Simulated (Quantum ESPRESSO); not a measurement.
## CrN in Quantum ESPRESSO: the effect of magnetic state

The system is CrN.

```
CELL_PARAMETERS angstrom
3.24258 0.00000 0.00000
0.00000 3.24258 0.00000
0.00000 0.00000 4.74776
ATOMIC_POSITIONS crystal
Cr 0.00000 0.00000 0.00000
Cr 0.50000 0.50000 0.00000
N 0.50000 0.00000 0.26700
N 0.00000 0.50000 0.73300
```

The cell was built by a generator and needn't be a form met in nature.

Alike in all runs:

```yaml
Program: Quantum ESPRESSO 7.5
Task: single point
Functional: PBE
Potentials_or_basis: PseudoDojo 0.5 SR PBE standard
Cutoff: 1279 eV
Density_cutoff: 5116 eV
k_mesh: 3 × 3 × 2
Occupations: gaussian, width 0.05 eV
Hubbard_terms: Cr d U = 6 eV
```

```csv
magnetic state,spin,starting moments,fixed moment,largest force (eV/Å)
nm,no spin polarisation,-,-,3.53
nm_spin,"collinear spin, zero start","[0.0, 0.0, 0.0, 0.0] μB",0 μB,3.53
fm,"collinear spin, ferromagnetic start","[3.0, 3.0, 0.0, 0.0] μB",-,?
afm,"collinear spin, antiferromagnetic start","[3.0, -3.0, 0.0, 0.0] μB",-,2.17
ferri,"collinear spin, ferrimagnetic start","[3.0, -1.5, 0.0, 0.0] μB",-,2.17
```

What does the run with magnetic state fm give?

Largest force 2.39 eV/Å.

Caveats: all runs use coarse meshes; forces of over 1 eV/Å show positions far from the minimum, so gaps and moduli don't describe the material at rest; U without spin polarisation on a metal has little footing (some runs); the total moment is fixed, so each spin has its own Fermi level (some runs).

Cost: 5 timed runs behind this (PBE+U single point; inputs of 4 atoms) needed 17 to 59 s of wall time each (median 38 s), on 2 MPI ranks of Arm Neoverse V2. The hosts were shared, so the times are rough.
